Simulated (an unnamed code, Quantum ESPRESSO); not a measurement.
# 4 layers of V in Al(111), on the host's sites: ballistic transmission, part 2 of 4

How well does the junction conduct in the ballistic limit? It is: 4 layers of V in Al(111), on the host's sites.

Quantum ESPRESSO 7.5; plane-wave DFT, PBE, GBRV ultrasoft pseudopotentials; cross-check by the unnamed code with PAW datasets.

So far. Step 2 (SCF with pw.x): The run needed 26 iterations to bring the estimated error under 1e-07 Ry; the largest force on any atom, held or free, is 0.14 eV/Å.

### 3. Transmission with pwcond.x

Level of this step: transmission by pwcond, lead and junction from one cell; plane-wave DFT, PBE, GBRV ultrasoft pseudopotentials (Quantum ESPRESSO).

prefixt takes both regions from one run: the lead from 0 to bdl, the scattering region from bdl to bds (units of alat). ikind = 1 puts the same lead on both sides. The program's T_tot counts both spins in a run without spin; the tables below give T per spin.

The input, cond.in:

```
&inputcond
  outdir = './out'
  prefixt = 'scf'
  tran_file = 'cond.dat'
  bdl = 2.4494897419
  bds = 18.9779062932
  ikind = 1
  ewind = 4.0
  epsproj = 1e-05
  nz1 = 7
  energy0 = 0.4
  denergy = -0.4
/
19
  0.00000000 0.00000000 0.00694444
  0.00000000 0.08333333 0.04166667
  0.00000000 0.16666667 0.04166667
  0.00000000 0.25000000 0.04166667
  0.00000000 0.33333333 0.04166667
  0.00000000 0.41666667 0.04166667
  0.00000000 0.50000000 0.02083333
  0.08333333 0.16666667 0.04166667
  0.08333333 0.25000000 0.08333333
  0.08333333 0.33333333 0.08333333
  0.08333333 0.41666667 0.08333333
  0.08333333 0.50000000 0.08333333
  0.16666667 0.33333333 0.04166667
  0.16666667 0.41666667 0.08333333
  0.16666667 0.50000000 0.08333333
  0.16666667 0.58333333 0.04166667
  0.25000000 0.50000000 0.04166667
  0.25000000 0.58333333 0.08333333
  0.33333333 0.66666667 0.01388889
3
```

The run is started by

```
> OMP_NUM_THREADS=1 mpirun -n 4 pwcond.x -in cond.in > cond.out
```

Log:

```text
[banner, memory and clock lines left out]
Program PWCOND v.7.5 starts

          URL

     ./out/scf.save/

     IMPORTANT: XC functional enforced from input :
     Exchange-correlation= PBE
                           (   1   4   3   4   0   0   0)
     Any further DFT definition will be discarded
     Please, verify this is what you really want

     Check: negative core charge=   -0.000001

     negative rho (up, down):  4.397E-03 0.000E+00
     Reading collected, re-writing distributed wavefunctions

===== INPUT FILE containing all the regions =====

     GEOMETRY:

     lattice parameter (alat)  =       5.3984  a.u.
     the volume                =    2585.6791 (a.u.)^3
     the cross section         =      25.2384 (a.u.)^2
     l of the unit cell        =      18.9779 (alat)
     number of atoms/cell      =           24
     number of atomic types    =            2

     crystal axes: (cart. coord. in units of alat)
               a(1) = (  1.0000  0.0000  0.0000 )
               a(2) = (  0.5000  0.8660  0.0000 )
               a(3) = (  0.0000  0.0000 18.9779 )

   Cartesian axes

     site n.     atom                  positions (alat units)
          1        Al     tau(  1)=(  0.0000  0.0000 18.9779  )
          2        Al     tau(  2)=(  0.5000  0.2887  0.8165  )
          3        Al     tau(  3)=(  1.0000  0.5774  1.6330  )
          4        Al     tau(  4)=(  0.0000  0.0000  2.4495  )
          5        Al     tau(  5)=(  0.5000  0.2887  3.2660  )
          6        Al     tau(  6)=(  1.0000  0.5774  4.0825  )
          7        Al     tau(  7)=(  0.0000  0.0000  4.8990  )
          8        Al     tau(  8)=(  0.5000  0.2887  5.7155  )
          9        Al     tau(  9)=(  1.0000  0.5774  6.5320  )
         10        V      tau( 10)=(  0.0000  0.0000  7.2712  )
         11        V      tau( 11)=(  0.5000  0.2887  7.9332  )
         12        V      tau( 12)=(  1.0000  0.5774  8.5952  )
         13        V      tau( 13)=(  0.0000  0.0000  9.2572  )
         14        Al     tau( 14)=(  0.5000  0.2887  9.9964  )
         15        Al     tau( 15)=(  1.0000  0.5774 10.8129  )
         16        Al     tau( 16)=(  0.0000  0.0000 11.6294  )
         17        Al     tau( 17)=(  0.5000  0.2887 12.4459  )
         18        Al     tau( 18)=(  1.0000  0.5774 13.2624  )
         19        Al     tau( 19)=(  0.0000  0.0000 14.0789  )
         20        Al     tau( 20)=(  0.5000  0.2887 14.8954  )
         21        Al     tau( 21)=(  1.0000  0.5774 15.7119  )
         22        Al     tau( 22)=(  0.0000  0.0000 16.5284  )
         23        Al     tau( 23)=(  0.5000  0.2887 17.3449  )
         24        Al     tau( 24)=(  1.0000  0.5774 18.1614  )

     nr1s                      =           24
     nr2s                      =           24
     nr3s                      =          432
     nr1sx                     =           24
     nr2sx                     =           24
     nr3sx                     =          432
     nr1                       =           25
     nr2                       =           25
     nr3                       =          480
     nr1x                      =           25
     nr2x                      =           25
     nr3x                      =          480

 _______________________________
  Radii of nonlocal spheres:

     type       ibeta     ang. mom.          radius (alat units)
       Al         1         0                    0.3554
       Al         2         1                    0.3554
       Al         3         2                    0.3554
       V          1         0                    0.3353
       V          2         0                    0.3353
       V          3         1                    0.3353
       V          4         1                    0.3353
       V          5         2                    0.3353
       V          6         2                    0.3353
----- General information -----

--- T calc. with identical leads (ikind=1) ---

     nrx                       =           24
     nry                       =           24
     nz1                       =            7

     energy0               =         4.0E-01
     denergy               =        -4.0E-01
     nenergy               =          3
     ecut2d                =         4.0E+01
     ewind                 =         4.0E+00
     epsproj               =         1.0E-05

     number of k_|| points=   19
                       cryst. coord.
        k(    1) = (   0.0000000   0.0000000), wk =   0.0069444
        k(    2) = (   0.0000000   0.0833333), wk =   0.0416667
        k(    3) = (   0.0000000   0.1666667), wk =   0.0416667
        k(    4) = (   0.0000000   0.2500000), wk =   0.0416667
        k(    5) = (   0.0000000   0.3333333), wk =   0.0416667
        k(    6) = (   0.0000000   0.4166667), wk =   0.0416667
        k(    7) = (   0.0000000   0.5000000), wk =   0.0208333
        k(    8) = (   0.0833333   0.1666667), wk =   0.0416667
        k(    9) = (   0.0833333   0.2500000), wk =   0.0833333
        k(   10) = (   0.0833333   0.3333333), wk =   0.0833333
        k(   11) = (   0.0833333   0.4166667), wk =   0.0833333
        k(   12) = (   0.0833333   0.5000000), wk =   0.0833333
        k(   13) = (   0.1666667   0.3333333), wk =   0.0416667
        k(   14) = (   0.1666667   0.4166667), wk =   0.0833333
        k(   15) = (   0.1666667   0.5000000), wk =   0.0833333
        k(   16) = (   0.1666667   0.5833333), wk =   0.0416667
        k(   17) = (   0.2500000   0.5000000), wk =   0.0416667
        k(   18) = (   0.2500000   0.5833333), wk =   0.0833333
        k(   19) = (   0.3333333   0.6666667), wk =   0.0138889
----- Information about left/right lead -----

     nocros                   =            9
     noins                    =           18
     norb                     =           36
     norbf                    =          234
     nrz                      =           56

      iorb      type   ibeta   ang. mom.   m       position (alat)
        1        1       1        0        1   taunew(   1)=(  0.0000  0.0000  0.0000)
        2        1       2        1        1   taunew(   2)=(  0.0000  0.0000  0.0000)
        3        1       2        1        2   taunew(   3)=(  0.0000  0.0000  0.0000)
        4        1       2        1        3   taunew(   4)=(  0.0000  0.0000  0.0000)
        5        1       3        2        1   taunew(   5)=(  0.0000  0.0000  0.0000)
        6        1       3        2        2   taunew(   6)=(  0.0000  0.0000  0.0000)
        7        1       3        2        3   taunew(   7)=(  0.0000  0.0000  0.0000)
        8        1       3        2        4   taunew(   8)=(  0.0000  0.0000  0.0000)
[...]
188        1       3        2        4   taunew( 188)=(  0.5000  0.2887 12.4459)
      189        1       3        2        5   taunew( 189)=(  0.5000  0.2887 12.4459)
      190        1       1        0        1   taunew( 190)=(  1.0000  0.5774 13.2624)
      191        1       2        1        1   taunew( 191)=(  1.0000  0.5774 13.2624)
      192        1       2        1        2   taunew( 192)=(  1.0000  0.5774 13.2624)
      193        1       2        1        3   taunew( 193)=(  1.0000  0.5774 13.2624)
      194        1       3        2        1   taunew( 194)=(  1.0000  0.5774 13.2624)
      195        1       3        2        2   taunew( 195)=(  1.0000  0.5774 13.2624)
      196        1       3        2        3   taunew( 196)=(  1.0000  0.5774 13.2624)
      197        1       3        2        4   taunew( 197)=(  1.0000  0.5774 13.2624)
      198        1       3        2        5   taunew( 198)=(  1.0000  0.5774 13.2624)
      199        1       1        0        1   taunew( 199)=(  0.0000  0.0000 14.0789)
      200        1       2        1        1   taunew( 200)=(  0.0000  0.0000 14.0789)
      201        1       2        1        2   taunew( 201)=(  0.0000  0.0000 14.0789)
      202        1       2        1        3   taunew( 202)=(  0.0000  0.0000 14.0789)
      203        1       3        2        1   taunew( 203)=(  0.0000  0.0000 14.0789)
      204        1       3        2        2   taunew( 204)=(  0.0000  0.0000 14.0789)
      205        1       3        2        3   taunew( 205)=(  0.0000  0.0000 14.0789)
      206        1       3        2        4   taunew( 206)=(  0.0000  0.0000 14.0789)
      207        1       3        2        5   taunew( 207)=(  0.0000  0.0000 14.0789)
      208        1       1        0        1   taunew( 208)=(  0.5000  0.2887 14.8954)
      209        1       2        1        1   taunew( 209)=(  0.5000  0.2887 14.8954)
      210        1       2        1        2   taunew( 210)=(  0.5000  0.2887 14.8954)
      211        1       2        1        3   taunew( 211)=(  0.5000  0.2887 14.8954)
      212        1       3        2        1   taunew( 212)=(  0.5000  0.2887 14.8954)
      213        1       3        2        2   taunew( 213)=(  0.5000  0.2887 14.8954)
      214        1       3        2        3   taunew( 214)=(  0.5000  0.2887 14.8954)
      215        1       3        2        4   taunew( 215)=(  0.5000  0.2887 14.8954)
      216        1       3        2        5   taunew( 216)=(  0.5000  0.2887 14.8954)
      217        1       1        0        1   taunew( 217)=(  1.0000  0.5774 15.7119)
      218        1       2        1        1   taunew( 218)=(  1.0000  0.5774 15.7119)
      219        1       2        1        2   taunew( 219)=(  1.0000  0.5774 15.7119)
      220        1       2        1        3   taunew( 220)=(  1.0000  0.5774 15.7119)
      221        1       3        2        1   taunew( 221)=(  1.0000  0.5774 15.7119)
      222        1       3        2        2   taunew( 222)=(  1.0000  0.5774 15.7119)
      223        1       3        2        3   taunew( 223)=(  1.0000  0.5774 15.7119)
      224        1       3        2        4   taunew( 224)=(  1.0000  0.5774 15.7119)
      225        1       3        2        5   taunew( 225)=(  1.0000  0.5774 15.7119)
      226        1       1        0        1   taunew( 226)=(  0.0000  0.0000 16.5284)
      227        1       2        1        1   taunew( 227)=(  0.0000  0.0000 16.5284)
      228        1       2        1        2   taunew( 228)=(  0.0000  0.0000 16.5284)
      229        1       2        1        3   taunew( 229)=(  0.0000  0.0000 16.5284)
      230        1       3        2        1   taunew( 230)=(  0.0000  0.0000 16.5284)
      231        1       3        2        2   taunew( 231)=(  0.0000  0.0000 16.5284)
      232        1       3        2        3   taunew( 232)=(  0.0000  0.0000 16.5284)
      233        1       3        2        4   taunew( 233)=(  0.0000  0.0000 16.5284)
      234        1       3        2        5   taunew( 234)=(  0.0000  0.0000 16.5284)
 ngper, shell number =           85          11
 ngper, n2d =           85          72
---  E-Ef =    0.4000000  k =    0.0000000   0.0000000
---  ie =          1  ik =          1
 Nchannels of the left tip =            1
 Right moving states:
   k1(2pi/a)   k2(2pi/a)   E-Ef (eV)
   0.0006425   0.0000011   0.4000000
 Left moving states:
   k1(2pi/a)   k2(2pi/a)   E-Ef (eV)
  -0.0006425   0.0000011   0.4000000

 to transmit
 Band j to band i transmissions and reflections:
    j         i     |T_ij|^2    |R_ij|^2

    1 -->     1     0.01438     0.98562
   Total T_j, R_j =    0.01438  0.98562

E-Ef(ev), T(x2 spins) =    0.4000000   0.0287609
---  E-Ef =    0.0000000  k =    0.0000000   0.0000000
---  ie =          2  ik =          1
 Nchannels of the left tip =            1
 Right moving states:
   k1(2pi/a)   k2(2pi/a)   E-Ef (eV)
  -0.0352785   0.0000011   0.0000000
 Left moving states:
   k1(2pi/a)   k2(2pi/a)   E-Ef (eV)
   0.0352785   0.0000011   0.0000000

 to transmit
 Band j to band i transmissions and reflections:
    j         i     |T_ij|^2    |R_ij|^2

    1 -->     1     0.00998     0.99002
   Total T_j, R_j =    0.00998  0.99002

E-Ef(ev), T(x2 spins) =    0.0000000   0.0199601
---  E-Ef =   -0.4000000  k =    0.0000000   0.0000000
---  ie =          3  ik =          1
 Nchannels of the left tip =            1
 Right moving states:
   k1(2pi/a)   k2(2pi/a)   E-Ef (eV)
  -0.0717631   0.0000011  -0.4000000
 Left moving states:
   k1(2pi/a)   k2(2pi/a)   E-Ef (eV)
   0.0717631   0.0000011  -0.4000000

 to transmit
 Band j to band i transmissions and reflections:
    j         i     |T_ij|^2    |R_ij|^2

    1 -->     1     0.00626     0.99374
   Total T_j, R_j =    0.00626  0.99374

E-Ef(ev), T(x2 spins) =   -0.4000000   0.0125220
 ngper, shell number =           85          47
 ngper, n2d =           85          72
[... further energies and points left out ...]
---  E-Ef =    0.4000000  k =    0.3333333   0.6666667
---  ie =          1  ik =         19
 Nchannels of the left tip =            3
 Right moving states:
   k1(2pi/a)   k2(2pi/a)   E-Ef (eV)
   0.0689294   0.0000005   0.4000000
   0.0690746   0.0000039   0.4000000
   0.0700895   0.0000005   0.4000000
 Left moving states:
   k1(2pi/a)   k2(2pi/a)   E-Ef (eV)
  -0.0689294   0.0000005   0.4000000
  -0.0690746   0.0000039   0.4000000
  -0.0700895   0.0000005   0.4000000

 to transmit
 Band j to band i transmissions and reflections:
    j         i     |T_ij|^2    |R_ij|^2

    1 -->     1     0.00011     0.99989
    1 -->     2     0.00000     0.00000
    1 -->     3     0.00000     0.00000
   Total T_j, R_j =    0.00011  0.99989

    2 -->     1     0.00000     0.00000
    2 -->     2     0.00334     0.99666
    2 -->     3     0.00000     0.00000
   Total T_j, R_j =    0.00334  0.99666

    3 -->     1     0.00000     0.00000
    3 -->     2     0.00000     0.00000
    3 -->     3     0.00011     0.99989
   Total T_j, R_j =    0.00011  0.99989

E-Ef(ev), T(x2 spins) =    0.4000000   0.0071160
---  E-Ef =    0.0000000  k =    0.3333333   0.6666667
---  ie =          2  ik =         19
 Nchannels of the left tip =            0
 Right moving states:
   k1(2pi/a)   k2(2pi/a)   E-Ef (eV)
 Left moving states:
   k1(2pi/a)   k2(2pi/a)   E-Ef (eV)

 to transmit
          E-Ef(ev), T =    0.0000000   0.0000000
---  E-Ef =   -0.4000000  k =    0.3333333   0.6666667
---  ie =          3  ik =         19
 Nchannels of the left tip =            0
 Right moving states:
   k1(2pi/a)   k2(2pi/a)   E-Ef (eV)
 Left moving states:
   k1(2pi/a)   k2(2pi/a)   E-Ef (eV)

 to transmit
          E-Ef(ev), T =   -0.4000000   0.0000000
   T_tot     0.40000      0.64531E+00
   T_tot     0.00000      0.11590E+01
   T_tot    -0.40000      0.11764E+01

Note: The following floating-point exceptions are signalling: IEEE_UNDERFLOW_FLAG
Note: The following floating-point exceptions are signalling: IEEE_UNDERFLOW_FLAG
Note: The following floating-point exceptions are signalling: IEEE_UNDERFLOW_FLAG
Note: The following floating-point exceptions are signalling: IEEE_UNDERFLOW_FLAG
```

Numbers from this step:

```
lead channels at the Fermi level, one spin : 1.257
transmission at the Fermi level, one spin  : 0.5795
conductance                                : 0.5795 G₀
```

Per spin; mean over the k mesh across the current. The open channels, zone mean by energy, zero at the Fermi level:

```tsv
energy (eV)	open channels, zone mean
-0.400	1.30
0.000	1.26
0.400	1.38
```

Per spin; mean over the k mesh across the current. Transmission, zone mean against energy, zero at the Fermi level:

```tsv
energy (eV)	transmission, zone mean
-0.400	0.588
0.000	0.579
0.400	0.323
```

At 0.000 eV; k in fractions of b1, b2. Transmission by k point:

```tsv
k1	k2	weight	t	channels
0	0	0.006944	0.00998	1
0	0.08333	0.04167	0.5297	1
0	0.1667	0.04167	0.6448	1
0	0.25	0.04167	0.1256	1
0	0.3333	0.04167	0.02374	1
0	0.4167	0.04167	0.05819	2
0	0.5	0.02083	0.4169	2
0.08333	0.1667	0.04167	0.7399	1
0.08333	0.25	0.08333	0.9014	1
0.08333	0.3333	0.08333	0.8556	1
0.08333	0.4167	0.08333	0.4984	2
0.08333	0.5	0.08333	0.8102	2
0.1667	0.3333	0.04167	0.2929	1
0.1667	0.4167	0.08333	0.8927	1
0.1667	0.5	0.08333	0.8172	1
0.1667	0.5833	0.04167	0.1643	2
0.25	0.5	0.04167	0.9211	1
0.25	0.5833	0.08333	0.3231	1
0.3333	0.6667	0.01389	0	0
```

The run is unpolarised; a magnetic state was not tried, may lie lower and would change T.

At no point does T exceed the number of channels.

(Continued in part 3 of 4.)

[Logs are printed without paths, hosts, clocks, repeated set-up lines and the standing remarks that a program may print on its own settings, such as how far it seeks lower states.]

[Hosts, paths, dates, database ids (printed as entryN), source tags and the programs' standing remarks are cut or masked in the printed files.]

[Maps of the electrostatic potential energy from the unnamed code leave out the sawtooth potential of an applied field or a dipole correction, so their vacuum need not be flat; planar profiles and work functions include it.]
